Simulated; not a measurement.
Input for the program (plane-wave DFT, PAW):

```yaml
crystal:
  lattice:
    - [0.0, 3.2110005518, 3.2110005518]
    - [3.2110005518, 0.0, 3.2110005518]
    - [3.2110005518, 3.2110005518, 0.0]
  atoms:
    - { symbol: La, position: [0.5, 0.5, 0.5] }
    - { symbol: Te, position: [0.0, 0.0, 0.0] }
basis:
  ecutwfc: 420
kpoints:
  mp_grid: { grid: [12, 12, 12] }
hamiltonian:
  xc: pbe
scf:
  occupations: { method: gaussian, width: 0.1 }
output:
  forces: true
  stress: true
  eigenvalues: true
relax:
  adjacent_minimum: "off"
  f_tol: 0.005
  max_steps: 80
  cell: { stress_tol: 0.05 }
```

Launched with
```bash
dft run input.yaml --threads 4 --pin off --max-ram 10240MiB --backend cpu --events-out ev --progress --plain --runs-dir out
```

The calculation used DFT PBE, scalar-relativistic, plane waves, PAW.

From the run's log, abridged (iterations and final results):

```
SCF iter   1: F=—  HF=-13233.229609 eV  |F-HF|=—  |Δ(HF+E_count)|=         —  Δρ=1.96e-3  dr2=2.58e-3  ethr=1.77e-3  ⟨swp⟩=5.8  Hψ=5881  notcnv=0
SCF iter   2: F=—  HF=-13233.227864 eV  |F-HF|=—  |Δ(HF+E_count)|=   1.74e-3  Δρ=8.59e-4  dr2=6.47e-4  ethr=9.56e-6  ⟨swp⟩=2.0  Hψ=3146  notcnv=0  defer=12
SCF iter   3: F=—  HF=-13233.227787 eV  |F-HF|=—  |Δ(HF+E_count)|=   7.71e-5  Δρ=3.18e-4  dr2=1.07e-4  ethr=2.40e-6  ⟨swp⟩=3.0  Hψ=2307  notcnv=0  defer=12
SCF iter   4: F=—  HF=-13233.227796 eV  |F-HF|=—  |Δ(HF+E_count)|=   8.76e-6  Δρ=1.51e-4  dr2=2.72e-5  ethr=3.96e-7  ⟨swp⟩=2.3  Hψ=1911  notcnv=0  defer=12
SCF iter   5: F=—  HF=-13233.227795 eV  |F-HF|=—  |Δ(HF+E_count)|=   7.35e-7  Δρ=3.99e-5  dr2=1.23e-6  ethr=1.01e-7  ⟨swp⟩=2.0  Hψ=1609  notcnv=0  defer=12
SCF iter   6: F=-13233.227796 eV  HF=-13233.227796 eV  |F-HF|=2.57e-8  |Δ(HF+E_count)|=   5.20e-7  Δρ=1.11e-5  dr2=8.77e-8  ethr=3.70e-10  ⟨swp⟩=5.1  Hψ=7067  notcnv=0
SCF 1 converged in 6 iterations: F = -13233.227796 eV  dr2 = 8.77e-8
relax step   1: F+E_penalty+E_count = -13233.22779590 eV  Δ(F+E_penalty+E_count) = +0.000e0 eV  max|allowed force component| = 5.391e-29 eV/Å  Δτ_max = 0.0000 Å  P = +1.765 GPa  Ω = 66.214 Å³  (6 SCF iters, dr2 threshold 1.00e-7 eV, accepted)
Crystal: 2 atoms, lattice volume = 69.746 Å³
Basis set: ecut = 420 eV, 1363 PW (Γ), exchange–correlation on 64×64×64 points (8 copies of the dense FFT grid, shifted against one another)
Initial density: handed on by an earlier stage of this run
Initial wavefunctions: those handed on with the density
SCF iter   1: F=—  HF=-13233.234906 eV  |F-HF|=—  |Δ(HF+E_count)|=         —  Δρ=1.93e-3  dr2=6.23e-3  ethr=2.12e-5  ⟨swp⟩=1.7  Hψ=10086  notcnv=0
SCF iter   2: F=—  HF=-13233.233449 eV  |F-HF|=—  |Δ(HF+E_count)|=   1.46e-3  Δρ=1.14e-3  dr2=1.87e-3  ethr=2.12e-5  ⟨swp⟩=2.0  Hψ=1536  notcnv=0
SCF iter   3: F=—  HF=-13233.232851 eV  |F-HF|=—  |Δ(HF+E_count)|=   5.98e-4  Δρ=2.53e-4  dr2=7.76e-5  ethr=6.93e-6  ⟨swp⟩=2.0  Hψ=1684  notcnv=0
SCF iter   4: F=—  HF=-13233.232843 eV  |F-HF|=—  |Δ(HF+E_count)|=   8.09e-6  Δρ=1.04e-4  dr2=1.23e-5  ethr=2.87e-7  ⟨swp⟩=2.7  Hψ=2159  notcnv=0
SCF iter   5: F=—  HF=-13233.232844 eV  |F-HF|=—  |Δ(HF+E_count)|=   4.95e-7  Δρ=2.81e-5  dr2=6.23e-7  ethr=4.57e-8  ⟨swp⟩=2.1  Hψ=1793  notcnv=0
SCF iter   6: F=-13233.232844 eV  HF=-13233.232844 eV  |F-HF|=1.80e-8  |Δ(HF+E_count)|=   1.26e-7  Δρ=1.11e-5  dr2=9.58e-8  ethr=7.41e-10  ⟨swp⟩=7.2  Hψ=6865  notcnv=0
SCF 2 converged in 6 iterations: F = -13233.232844 eV  dr2 = 9.58e-8
relax step   2: F+E_penalty+E_count = -13233.23284367 eV  Δ(F+E_penalty+E_count) = -5.048e-3 eV  max|allowed force component| = 3.353e-30 eV/Å  Δτ_max = 0.0000 Å  P = -1.140 GPa  Ω = 69.746 Å³  energy of the carried Pulay correction = -3.034e-4 eV  (6 SCF iters, dr2 threshold 2.00e-7 eV, accepted)
Crystal: 2 atoms, lattice volume = 68.316 Å³
SCF iter   1: F=—  HF=-13233.238747 eV  |F-HF|=—  |Δ(HF+E_count)|=         —  Δρ=7.60e-4  dr2=9.35e-4  ethr=2.83e-6  ⟨swp⟩=2.2  Hψ=9831  notcnv=0
SCF iter   2: F=—  HF=-13233.238524 eV  |F-HF|=—  |Δ(HF+E_count)|=   2.23e-4  Δρ=4.49e-4  dr2=2.84e-4  ethr=2.83e-6  ⟨swp⟩=2.0  Hψ=1541  notcnv=0
SCF iter   3: F=—  HF=-13233.238433 eV  |F-HF|=—  |Δ(HF+E_count)|=   9.09e-5  Δρ=9.07e-5  dr2=9.77e-6  ethr=1.05e-6  ⟨swp⟩=2.0  Hψ=1624  notcnv=0
SCF iter   4: F=—  HF=-13233.238432 eV  |F-HF|=—  |Δ(HF+E_count)|=   1.03e-6  Δρ=3.73e-5  dr2=1.48e-6  ethr=3.62e-8  ⟨swp⟩=2.9  Hψ=2238  notcnv=0
SCF iter   5: F=-13233.238433 eV  HF=-13233.238433 eV  |F-HF|=9.44e-9  |Δ(HF+E_count)|=   6.49e-8  Δρ=9.55e-6  dr2=6.99e-8  ethr=7.41e-10  ⟨swp⟩=4.8  Hψ=6835  notcnv=0
SCF 3 converged in 5 iterations: F = -13233.238433 eV  dr2 = 6.99e-8
relax step   3: F+E_penalty+E_count = -13233.23843253 eV  Δ(F+E_penalty+E_count) = -5.589e-3 eV  max|allowed force component| = 2.682e-29 eV/Å  Δτ_max = 0.0000 Å  P = -0.063 GPa  Ω = 68.316 Å³  energy of the carried Pulay correction = -1.824e-4 eV  (5 SCF iters, dr2 threshold 2.00e-7 eV, accepted)
Crystal: 2 atoms, lattice volume = 68.239 Å³
SCF iter   1: F=—  HF=-13233.238457 eV  |F-HF|=—  |Δ(HF+E_count)|=         —  Δρ=4.54e-5  dr2=2.87e-6  ethr=9.20e-9  ⟨swp⟩=2.2  Hψ=9575  notcnv=0
SCF iter   2: F=—  HF=-13233.238455 eV  |F-HF|=—  |Δ(HF+E_count)|=   1.66e-6  Δρ=2.79e-5  dr2=9.52e-7  ethr=9.20e-9  ⟨swp⟩=2.0  Hψ=1527  notcnv=0
SCF iter   3: F=—  HF=-13233.238455 eV  |F-HF|=—  |Δ(HF+E_count)|=   2.44e-7  Δρ=5.96e-6  dr2=4.49e-8  ethr=3.53e-9  ⟨swp⟩=2.0  Hψ=1626  notcnv=0
SCF iter   4: F=-13233.238455 eV  HF=-13233.238455 eV  |F-HF|=1.29e-10  |Δ(HF+E_count)|=   2.98e-9  Δρ=2.65e-6  dr2=9.07e-9  ethr=3.71e-11  ⟨swp⟩=5.0  Hψ=4775  notcnv=0
SCF 4 converged in 4 iterations: F = -13233.238455 eV  dr2 = 9.07e-9
relax step   4: F+E_penalty+E_count = -13233.23845473 eV  Δ(F+E_penalty+E_count) = -2.220e-5 eV  max|allowed force component| = 2.781e-29 eV/Å  Δτ_max = 0.0000 Å  P = -0.002 GPa  Ω = 68.239 Å³  energy of the carried Pulay correction = -1.759e-4 eV  (4 SCF iters, dr2 threshold 1.00e-8 eV, accepted)
Initial wavefunctions: pseudopotential atomic-orbital guess (no wavefunctions were taken with the density)
SCF iter   1: F=—  HF=-13233.238358 eV  |F-HF|=—  |Δ(HF+E_count)|=         —  Δρ=1.92e-4  dr2=5.74e-7  ethr=1.60e-7  ⟨swp⟩=3.6  Hψ=10190  notcnv=0
SCF iter   2: F=—  HF=-13233.238557 eV  |F-HF|=—  |Δ(HF+E_count)|=   1.99e-4  Δρ=9.71e-5  dr2=1.48e-7  ethr=2.12e-9  ⟨swp⟩=2.3  Hψ=2062  notcnv=0
SCF iter   3: F=—  HF=-13233.238626 eV  |F-HF|=—  |Δ(HF+E_count)|=   6.84e-5  Δρ=6.71e-6  dr2=1.70e-9  ethr=5.48e-10  ⟨swp⟩=1.1  Hψ=1338  notcnv=0
SCF iter   4: F=—  HF=-13233.238626 eV  |F-HF|=—  |Δ(HF+E_count)|=   3.15e-7  Δρ=6.92e-7  dr2=3.63e-10  ethr=6.31e-12  ⟨swp⟩=2.4  Hψ=2155  notcnv=0
SCF iter   5: F=-13233.238626 eV  HF=-13233.238626 eV  |F-HF|=7.28e-12  |Δ(HF+E_count)|=   1.10e-9  Δρ=1.28e-7  dr2=1.54e-11  ethr=1.00e-12  ⟨swp⟩=5.0  Hψ=6761  notcnv=0
SCF 5 converged in 5 iterations: F = -13233.238626 eV  dr2 = 1.54e-11
SCF converged after 5 iterations
Free energy (F): -13233.238626 eV
Harris-Foulkes:  -13233.238626 eV  (|F-HF|=7.28e-12)
Internal energy: -13233.232189 eV  (E = F + TS)
E sigma→0 (E₀):  -13233.235407 eV
Entropy (-TS):   -0.006437 eV (-3.219 meV/atom)
Fermi energy:    11.259980 eV
--- Per-component energies (eV) ---
  E_band       = -287.444068
  E_kinetic    = 372.412779
  E_local      = -1659.460086  (includes V_loc(G=0)·N_el)
  E_nonlocal   = -212.849641
  E_hartree    = 955.200161
  E_xc         = -263.710577
  E_vxc        = -251.956614  (∫ρ·V_xc dr)
  E_paw        = -10080.587896  (= ΣΔE_a)
  E_vpaw       = -445.990605  (= ΣTr[D̂ρ^β])
  E_aug_tail   = -0.000160  (compensation charges beyond the density's cutoff)
  E_ewald      = -2344.236769
  E_smearing   = -0.006437  (= −TS)
--- Forces (eV/Å), atoms counted from 1 ---
  atom   1  La     0.00000000     0.00000000     0.00000000
  atom   2  Te     0.00000000     0.00000000     0.00000000
--- Stress (GPa, compression-positive) ---
       -0.002394       0.000000       0.000000
        0.000000      -0.002394       0.000000
        0.000000       0.000000      -0.002394
  P = ⅓ Tr σ = -0.0024 GPa (-0.024 kbar)
--- Band table (eV; the first three rows of 72) ---
  k-point 0: bands = ["-26.1893", "-26.1893", "-26.1680", "-26.1680", "-26.1680", "-22.2770", "-5.9353", "-5.9353", "-5.9353", "-1.0324", "8.9157", "8.9157", "8.9157", "11.2518", "11.2518", "11.2518", "11.8777", "11.8777"]
  k-point 1: bands = ["-26.1894", "-26.1894", "-26.1679", "-26.1679", "-26.1679", "-22.2756", "-5.9676", "-5.9361", "-5.9361", "-0.9661", "8.5998", "8.7447", "8.7447", "11.2644", "11.3364", "11.3364", "12.0368", "12.0368"]
  k-point 2: bands = ["-26.1894", "-26.1894", "-26.1679", "-26.1678", "-26.1678", "-22.2720", "-6.0528", "-5.9381", "-5.9381", "-0.7850", "7.9237", "8.3698", "8.3698", "11.2925", "11.5545", "11.5545", "12.2915", "12.2915"]
--- Relaxed structure (4 steps of the walk, 4 accepted, 1 SCFs on fresh bases) ---
  F+E_penalty+E_count = -13233.23862584 eV   max|allowed force component| = 2.459e-29 eV/Å   (the final SCF, on the basis selected at the relaxed cell)
  cell:  # Å, volume = 68.2388 Å³
    - [0.0, 3.24339982, 3.24339982]
    - [3.24339982, 0.0, 3.24339982]
    - [3.24339982, 3.24339982, 0.0]
  atoms:
    - { symbol: La, position: [0.49999999, 0.49999999, 0.49999999] }
    - { symbol: Te, position: [0.0, 0.0, 0.0] }
```

The relaxation met its thresholds.

Time: 6.1 s on 4 threads of Arm Neoverse V2, on a shared host, peak memory 0.44 GiB.

Spin-orbit coupling is left out, which matters for the bands of heavy elements. The rocksalt structure is a prototype's; whether LaTe takes it wasn't checked.
